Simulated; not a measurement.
The elements of this relaxed trial crystal are hidden behind letters.

```
lattice vectors (Å)
   5.6505    0.0000    0.0000
  -2.8252    4.8935    0.0000
   0.0000    0.0000    4.7556
fractional positions
X 0.0000 0.0000 0.0000
X 0.3742 0.0000 0.5000
X 0.0000 0.3742 0.5000
X 0.6258 0.6258 0.5000
Z 0.6667 0.3333 0.0000
Z 0.3333 0.6667 0.0000
```

The calculation used an electronic-structure code, DFT PBE, scalar-relativistic, plane waves, PAW. Cutoff 420 eV, Γ-centred 12×12×8 mesh (6-atom cell), Gaussian smearing of 0.10 eV, collinear spin.

| Property | Result |
| --- | --- |
| Space group | P-62m (No. 189) |
| Conventional cell | a = 5.650 Å, c = 4.756 Å |
| Volume per atom | 21.92 Å³ |
| Density | 2.95 g/cm³ |
| Energy over the elements | −0.18 eV/atom |
| Gap on the 12×12×8 mesh of the 6-atom cell | 0 eV (a metal) |
| Net moment per atom | 0.34 μB |

Energies are uncorrected and count from the elements' standard states at the same level.

Problem. X is a d-block element of period 4 and Z is a p-block element of period 3. Which elements are they?

Solution. X = Sc, Z = Al, so the formula is Sc2Al. Density times volume gives a mean mass of 2.95 × 21.92/1.6605 = 38.9 u per atom, and this set has 39.0 u. Among the elements that the hints allow, noble gases aside, only these give it. Sc on a site of symmetry -62m is surrounded by 6 Sc at 3.18 Å and 6 Al at 3.26 Å; around Sc on a site of symmetry m2m lie 4 Al at 2.97 Å, 6 Sc at 3.08–3.18 Å and 2 Sc at 3.66 Å; Al is surrounded by 6 Sc at 2.97 Å, 3 Sc at 3.26 Å and 3 Al at 3.26 Å.

Another magnetic order may lie lower. Symmetry constrained the relaxation, so the result can be a saddle point. Another cell of Sc2Al relaxed alike but without spin, in I4/mmm, lies 131 meV/atom lower, so this cell isn't the stable form at this level.

Wall time of the runs, where recorded: PBE single point (2 runs, 6 atoms), 4.1 to 19 s each; PBE cell relaxation (3 runs, 3 to 6 atoms), 27 s to 4.9 min each. They ran on one thread of Intel Xeon Platinum 8488C (Sapphire Rapids). Launch command: `dft run input.yaml --threads 1 --pin off --max-ram 2560MiB --backend cpu --events-out ev --progress --plain --runs-dir out`. The times give a sense of scale, and aren't a controlled comparison. The hosts were shared, so the times are rough. The program was a development build.
